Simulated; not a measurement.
# YS (CsCl type): other levels of theory at one geometry

The task here is to estimate one member of a computed series from the others.

Program: an electronic-structure code. Level of theory: DFT at several levels, plane waves, PAW. These are calculated values, not measurements.

2 further runs of the same task are left out: 2 that didn't finish.

### The system as given

Symmetry: Pm-3m, No. 221, cubic system. The conventional cell has a = 3.409 Å, b = 3.409 Å, c = 3.409 Å, α = 90.00°, β = 90.00°, γ = 90.00°. Around Y (site symmetry m-3m) lie 8 S at 2.95 Å. S (site symmetry m-3m) is surrounded by 8 Y at 2.95 Å.

Structure file:

```
Y S
1.0
     3.40888    0.00000    0.00000
     0.00000    3.40888    0.00000
     0.00000    0.00000    3.40888
Y S
1 1
Cartesian
  0.0000 0.0000 0.0000
  1.7044 1.7044 1.7044
```

This cell comes from an earlier session at PBE: 19.806 Å³/atom at -0.09 GPa, on a 10×10×10 mesh, no gap.

Levels to run: PBE+SOC; r²SCAN; PBEsol; LDA; HSE06. Hardware: 2 threads of Arm Neoverse V2, shared host.

Set-up of the first run:

Contents of input.yaml:

```yaml
crystal:
  lattice:
    - [3.4088832752, 0.0, 0.0]
    - [0.0, 3.4088832752, 0.0]
    - [0.0, 0.0, 3.4088832752]
  atoms:
    - { symbol: "Y", position: [0.0, 0.0, 0.0] }
    - { symbol: S, position: [0.5, 0.5, 0.5] }
basis:
  ecutwfc: 420
  ecutrho_ratio: 4
kpoints:
  mp_grid: { grid: [10, 10, 10] }
hamiltonian:
  xc: pbe
scf:
  occupations: { method: gaussian, width: 0.05 }
output:
  forces: true
  stress: true
  eigenvalues: true
  populations: true
  dos: { projected: true, de: 0.02 }
  write_density: true
  write_potential: true
  elf: true
  volumetric_format: npy
magnetization:
  noncollinear: true
  spin_orbit: true
```

Command:

```console
$ dft run input.yaml --threads 2 --pin off --max-ram 2662MiB --backend cpu --events-out ev --progress --plain --runs-dir out
```

Among the steps run: PBE+SOC; r²SCAN; PBEsol; LDA; HSE06.

One of the session's tables, all rows but one given; the rest of the session is left out.

| level | pressure (GPa) |
| --- | --- |
| PBE | -0.1 |
| LDA | -6.5 |
| PBEsol | ? |
| PBE+SOC | -0.1 |
| r²SCAN | -0.4 |
| HSE06 | -1.4 |

**Question.** Estimate the row for PBEsol.

**Answer.** pressure (GPa): -4.1. In the column «pressure (GPa)» it lies between LDA (-6.5) and HSE06 (-1.4).

The pressure runs from -6.5 GPa (LDA) to -0.1 GPa (PBE); a negative pressure means that level wants a smaller cell, a positive one a larger cell. Total energies of different levels have different zeros and can't be compared.

To keep in mind: Warnings in the runs' records: stress scf threshold loose, filled band counts differ across k points, stress exchange threshold loose.

Wall time of the runs with 2 atoms in the input: LDA single point, 1.1 s; PBEsol single point, 1.1 s; r2SCAN single point, 2.8 s; PBE single point, 5.5 s; PBE single point with spin-orbit coupling, 5.7 s; HSE06 single point, 18 s. They ran on 2 threads of Arm Neoverse V2. This isn't a like-for-like benchmark. The machines were shared with other jobs. The program was a development build.
